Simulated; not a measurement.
Suppose ZnInO takes space group Pmmm (No. 47), with Zn on 1f; In on 1c; O on 1e.

Method: DFT PBE, scalar-relativistic, plane waves, PAW. Cutoff 420 eV, Γ-centred mesh, Gaussian smearing, no spin polarisation.

Energies over the elements count from the elements' standard structures at the same level (O₂ as a molecule), with no fitted energy shifts.

Question: Which cell and coordinates does it relax to?

Answer:

Space group Pmmm (No. 47). a = 3.650 Å, b = 4.047 Å, c = 4.206 Å, α = 90.00°, β = 90.00°, γ = 90.00°
```tsv
atom	site	symmetry	x	y	z
Zn	1f	mmm	0.5000	0.5000	0.0000
In	1c	mmm	0.0000	0.0000	0.5000
O	1e	mmm	0.0000	0.5000	0.0000
```

Around Zn lie 2 O at 1.83 Å, 8 In at 3.44 Å, 2 Zn at 3.65 Å and 4 Zn at 4.05–4.21 Å; around In lie 4 O at 2.92 Å, 8 Zn at 3.44 Å, 2 In at 3.65 Å and 4 In at 4.05–4.21 Å; O has 2 Zn at 1.83 Å and 4 In at 2.92 Å. Another local minimum with the same sites may exist.

Question: Where does its energy lie, and is it a metal?

Answer: The energy over the elements is −0.44 eV/atom and the gap on the 14×12×10 mesh of the 3-atom cell is 0 eV (a metal).

The last run used Gaussian smearing of 0.10 eV. An odd number of electrons in the primitive cell allows no gap without spin; a larger cell or a magnetic state could open one. A structure relaxed within its symmetry needn't be a true minimum. Another cell of ZnInO relaxed alike, in P4/nmm, lies 272 meV/atom lower, so this cell isn't the stable form at this level.

Wall-clock times, where recorded: PBE single point (3 runs, 3 atoms), 5.3 to 23 s each; PBE cell relaxation (4 runs, 3 to 6 atoms), 19 s to 15 min each. They ran on one thread of Intel Xeon at 2.5 GHz (Skylake/Cascade Lake). The times give a sense of scale, and aren't a controlled comparison. The hosts were shared, so the times are rough. The program was a development build.
